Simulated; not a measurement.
Relaxed sheet of Hf₂NF₂ (a trial structure of the M2XT2 hcp type):

```xyz
5
Lattice="3.0846 0.0000 0.0000 -1.5423 2.6713 0.0000 0.0000 0.0000 34.0000" Properties=species:S:1:pos:R:3 pbc="T T F"
Hf    0.0000    1.7809   18.3554
Hf    1.5423    0.8904   15.6446
N     0.0000    0.0000   17.0000
F     0.0000    0.0000   19.7758
F     0.0000    0.0000   14.2242
```

These are results of DFT PBE+D3(BJ), scalar-relativistic, plane waves, PAW, not measurements. Plane waves to 420 eV, a k mesh through Γ of 15×15×1 on the computed 5-atom cell and Gaussian smearing (0.10 eV); no spin polarisation. No periodic images along c.

Atoms relax at each strain; stress is positive in compression. Unstrained: gap none (metal or semimetal), thickness 5.552 Å.

**Question.** Which strain in the plane gives ΔE (meV/cell) = 24.9, σxx (N/m) = -4.71, σyy (N/m) = -1.02?

**Answer.** Strain along x (y held) of +2 %. Stress that grows in proportion gives ΔE = ½σεA, with A = 8.24 Å² unstrained, so ε is about +2.1 %; negative stress means stretching. The gap is then none (metal or semimetal).

Spin-orbit coupling is left out, which matters for the bands of heavy elements. Spin polarisation was left out, and a magnetic state may lie lower.

Wall time of the runs with 5 atoms in the input, where recorded: PBE+D3(BJ) cell relaxation, 96 s; PBE+D3(BJ) relaxation (3 runs), 3.5 to 5.7 min each. They ran on one thread (processor not recorded). The times give a sense of scale, and aren't a controlled comparison. The program was a development build.
